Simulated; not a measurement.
## Structures of BaLiGa: which is lowest?

Plane-wave DFT with scalar-relativistic PAW potentials, cutoff 420 eV, Γ-centred meshes chosen by cell and gap, Gaussian smearing with energies taken to zero width. Every cell was relaxed (cell and atoms) in a run of its own, within the symmetry of its start. Functional: PBE.

Relaxed structures (starts from databases or built by putting these elements on another compound's sites):
A. P6_3/mmc, 6 atoms in the computed cell, a = 5.142 Å, c = 7.782 Å; sites (symmetry × multiplicity) Ba -3m. × 2, Li -6m2 × 2, Ga -6m2 × 2; start: built
B. P4/nmm, 6 atoms in the computed cell, a = 4.599 Å, c = 8.704 Å; sites (symmetry × multiplicity) Ba 4mm × 2, Li -4m2 × 2, Ga 4mm × 2; start: built

Q: Rank them by energy. Could pressure change the order?

A:
| structure | group | E − E(lowest) (meV/atom) | V (Å³/atom) | gap on mesh (eV) |
| --- | --- | --- | --- | --- |
| B | P4/nmm | 0.0 | 30.68 | 0.00 |
| A | P6_3/mmc | 34 | 29.69 | 0.00 |

B is lowest, 34 meV/atom under A. A is denser by 0.99 Å³/atom, so pressure favours it: ΔE/ΔV, with ΔE in eV and 1 eV/Å³ = 160.2 GPa, gives about 5 GPa for equal enthalpy if both cells were rigid, a rough figure since the two compress differently. Other structures may lie lower than all of these, and vibrations aren't counted.

Spin-orbit coupling is left out, which matters for the bands of heavy elements.

Of two timed runs behind this (PBE cell relaxation; inputs of 6 atoms), the shorter took 17 s of wall time and the longer 45 s, on one thread of AMD EPYC 9R45 (Zen 5). Launch command: `dft run input.yaml --threads 1 --pin off --max-ram 2560MiB --backend cpu --events-out ev --progress --plain --runs-dir out`. The hosts were shared with other jobs. The program was a development build.
